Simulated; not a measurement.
Elements on the sites of an ideal bcc lattice, at a guessed lattice constant:

```
CELL_PARAMETERS angstrom
-5.16390 5.16390 -1.72130
-5.16390 -1.72130 5.16390
1.72130 5.16390 5.16390
ATOMIC_POSITIONS crystal
Hf 0.10000 0.60000 0.10000
Hf 0.20000 0.20000 0.20000
Hf 0.70000 0.70000 0.20000
Hf 0.40000 0.40000 0.40000
Hf 0.10000 0.10000 0.60000
Hf 0.90000 0.90000 0.40000
Hf 0.60000 0.60000 0.60000
Hf 0.70000 0.20000 0.70000
Hf 0.80000 0.80000 0.80000
Hf 0.40000 0.90000 0.90000
Ta 0.00000 0.00000 0.00000
Ta 0.50000 0.50000 0.00000
Ta 0.60000 0.10000 0.10000
Ta 0.80000 0.30000 0.30000
Ta 0.30000 0.80000 0.30000
Ta 0.50000 0.00000 0.50000
Ta 0.00000 0.50000 0.50000
Ta 0.20000 0.70000 0.70000
Ta 0.30000 0.30000 0.80000
Ta 0.90000 0.40000 0.90000
```

Cell and atoms were relaxed without symmetry on coarser meshes and computed once more. All numbers below come from DFT PBE, scalar-relativistic, plane waves, PAW.

Plane waves to 420 eV, a k mesh through Γ of 5×5×5 on the computed 20-atom cell and Gaussian smearing (0.10 eV); no spin polarisation.

The relaxation ran on 2×2×2 (shifted) and then 3×3×3 k points with a smearing of 0.1 eV, from sites shaken by 0.02 Å.

**Question.** What does the relaxation give?

**Answer.** A volume of 20.28 Å³/atom and no gap on the mesh. It lies 0.12 eV/atom above the elements' standard states (static lattices, no corrections for gases). The atoms leave their sites by 0.14 Å (root mean square) and 0.23 Å at most, and the cell stretches by up to 0.5 % at fixed volume.

```xyz
20
Lattice="-5.1480 5.1826 -1.7353 -5.1310 -1.7330 5.1376 1.7200 5.1628 5.1350" Properties=species:S:1:pos:R:3 pbc="T T T"
Hf   -3.4470   -0.0195    3.4518
Hf   -1.6862    1.7052    1.6214
Hf   -6.8104    3.2524    3.4472
Hf   -3.4267    3.4434    3.4052
Hf   -0.0018    3.5877    3.4278
Hf   -8.5983    5.0967    5.1081
Hf   -5.1393    5.1496    5.1636
Hf   -3.3864    6.9081    3.4005
Hf   -6.9166    7.0278    6.6709
Hf   -5.0682    5.1228    8.5452
Ta   -5.0780    5.0102   -1.6006
Ta   -3.3240    6.9062    6.6835
Ta   -3.5154    3.5247    0.1385
Ta   -5.2878    5.1445    1.7219
Ta   -5.0729    1.8097    5.2705
Ta   -6.8428    3.3307    6.7109
Ta   -6.7880    6.9638    3.4611
Ta   -3.3606    3.4258    6.6531
Ta   -1.7658    5.1336    5.2362
Ta   -5.1019    8.6746    5.0801
```

Spin-orbit coupling is left out, which matters for the bands of heavy elements.

Cost: 2 runs of about 29 core-minutes in all (earlier runs that led there not counted), on Intel Xeon Platinum 8259CL (Skylake/Cascade Lake) (shared hosts).